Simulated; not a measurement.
# SiTe2: a single-point run

Aim: a sound single-point run of SiTe2. The structure is shown as the input types it. The cell is built on a prototype (3R-MoS2 type) and needn't be the phase found in nature.

Program: an electronic-structure code. Level of theory: density functional or hybrid calculation with the settings of its input, plane waves (as first typed). These are calculated values, not measurements.

### 1 The structure to begin with

It takes space group R3m (No. 160, trigonal). The conventional cell has a = 3.857 Å, b = 3.857 Å, c = 18.124 Å, α = 90.00°, β = 90.00°, γ = 120.00°. Around Si (site symmetry 3m) lie 6 Te at 2.82 to 2.86 Å. Te (site symmetry 3m) has 3 Si at 2.86 Å as nearest neighbours. Around Te (site symmetry 3m) lie 3 Si at 2.82 Å.

As a file:

```xyz
3
Lattice="1.9287 1.1135 6.0413 -1.9287 1.1135 6.0413 0.0000 -2.2270 6.0413" Properties=species:S:1:pos:R:3 pbc="T T T"
Si    0.0000    0.0000   -0.0223
Te    0.0000    0.0000    7.8083
Te    0.0000    0.0000    4.2966
```

### 2 The calculation

Contents of input.yaml:

```yaml
crystal:
  lattice:
    - [1.9286588737, 1.1135117199, 6.0412807371]
    - [-1.9286588737, 1.1135117199, 6.0412807371]
    - [0.0, -2.2270234399, 6.0412807371]
  atoms:
    - { symbol: Si, position: [-0.0012317406, -0.0012317406, -0.0012317406] }
    - { symbol: Te, position: [0.4308317631, 0.4308317631, 0.4308317631] }
    - { symbol: Te, position: [0.2370666442, 0.2370666442, 0.2370666442] }
kpoints:
  mp_grid: { grid: [6, 6, 6] }
hamiltonian:
  xc: pbesol
scf:
  occupations: { method: methfessel_paxton, width: 1.5 }
  n_extra_bands: 4
output:
  forces: true
  stress: true
  eigenvalues: true
```

Started as:

```bash
dft run input.yaml --threads 4 --pin off --max-ram 3686MiB --backend cpu --events-out ev --progress --plain --runs-dir out
```

**Question.** How will this run end, and is anything wrong with its input?

The program finished normally. Convergence says nothing about whether the input makes sense.

In the input, scf.occupations.method is methfessel_paxton; scf.occupations.width is 1.5. The width is far wider than usual, so occupations near the Fermi level are blurred and the entropy term grows.

The test: set scf.occupations.method to fermi_dirac and scf.occupations.width to 0.02.

Timing: of two timed runs behind this (inputs of 3 atoms), the shorter needed 4 s of wall time and the longer 4.2 s, on 4 threads (processor not recorded). For example: PBEsol single point, 4 s. The program was a development build.
